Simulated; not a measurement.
# How settings move the G0W0 gap of PbCl₂ (3R-MoS2 type)

PbCl₂, 3R-MoS2 type, relaxed with r2SCAN+rVV10; one-shot G0W0 without spin-orbit coupling. Simulation only: spin-unpolarised, and no claim that this is the phase found in nature.

```
CELL_PARAMETERS angstrom
2.05182 1.18462 6.19614
-2.05182 1.18462 6.19614
0.00000 -2.36923 6.19614
ATOMIC_POSITIONS crystal
Pb 0.00012 0.00012 0.00012
Cl 0.42481 0.42481 0.42481
Cl 0.24174 0.24174 0.24174
```

Gaps are read over the mesh points alone. G0W0 values are finite-basis, finite-mesh values.
```tsv
start	potentials	frequency model	mesh	empty bands	screening cutoff (eV)	Kohn-Sham gap (eV)	G0W0 gap (eV)	rough cost
PBE	PAW	contour deformation	4×4×4	146	80	3.23	4.45	2.8 core-minutes
PBE	PAW	contour deformation	4×4×4	339	140	3.23	4.55	13 core-minutes
PBE	PAW	contour deformation	4×4×4	624	210	3.23	4.65	60 core-minutes
HSE06	PAW	contour deformation	4×4×4	339	140	4.10	4.99	22 core-minutes
LDA	PAW	contour deformation	4×4×4	339	140	3.04	4.50	12 core-minutes
r2SCAN	PAW	contour deformation	4×4×4	339	140	3.53	4.77	16 core-minutes
PBE	PAW	Godby-Needs pole	4×4×4	339	140	3.23	4.53	16 core-minutes
```

Over the mesh points the PBE gap of 3.23 eV becomes a quasiparticle gap of 4.65 eV (k = (0, 1/4, -1/4) to L), a change of +1.42 eV. Renormalisation factors Z lie between 0.73 and 0.82.

Raising bands and cutoff together moves the gap by +0.10 eV (80 to 140 eV), then +0.10 eV (140 to 210 eV); the last step is still large, so the basis limit isn't reached. Starting from HSE06 (4.10 eV against PBE's 3.23 eV) gives 4.99 eV, +0.44 eV from G0W0@PBE at the same screening cutoff. Starting from LDA (3.04 eV against PBE's 3.23 eV) gives 4.50 eV, -0.05 eV from G0W0@PBE at the same screening cutoff. Starting from r2SCAN (3.53 eV against PBE's 3.23 eV) gives 4.77 eV, +0.22 eV from G0W0@PBE at the same screening cutoff. The Godby-Needs plasmon pole differs from contour deformation by -0.02 eV. r2SCAN runs take a wave cutoff of 500 eV.

Coordinates of k points refer to the reciprocal vectors of the primitive cell of the runs.

Hardware used for the timed runs behind this: 2 threads of Arm Neoverse V1. The hosts were shared with other jobs. The program was a development build.
